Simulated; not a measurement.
The cell below belongs to a search over invented structures; it isn't taken from experiment.

Input and command of a plane-wave DFT calculation:

```yaml
crystal:
  lattice:
    - [-1.8804678135, 1.8804678135, 2.632857918]
    - [1.8804678135, -1.8804678135, 2.632857918]
    - [1.8804678135, 1.8804678135, -2.632857918]
  atoms:
    - { symbol: Al, position: [0.0, 0.0, 0.0] }
    - { symbol: As, position: [0.5, 0.5, 0.0] }
basis:
  ecutwfc: 420
kpoints:
  mp_grid: { grid: [20, 20, 20] }
hamiltonian:
  xc: pbe
scf:
  occupations: { method: gaussian, width: 0.1 }
output:
  forces: true
  stress: true
  eigenvalues: true
relax:
  adjacent_minimum: "off"
  f_tol: 0.01
  max_steps: 80
  cell: { stress_tol: 0.05 }
```

```bash
dft run input.yaml --threads 1 --pin off --max-ram 2560MiB --backend cpu --events-out ev --progress --plain --runs-dir out
```

Processor: Intel(R) Xeon(R) Platinum 8259CL CPU @ 2.50GHz (Skylake/Cascade Lake), 1 thread, on a host shared with other jobs.

Question: How long does it run, and how much memory does it take?

Answer: About 110 s, peak memory 0.65 GiB. It solves 13 bands at 641 k points (after reduction by symmetry) with about 725 plane waves (on the last cell), in 24 SCF iterations over 5 ionic steps.
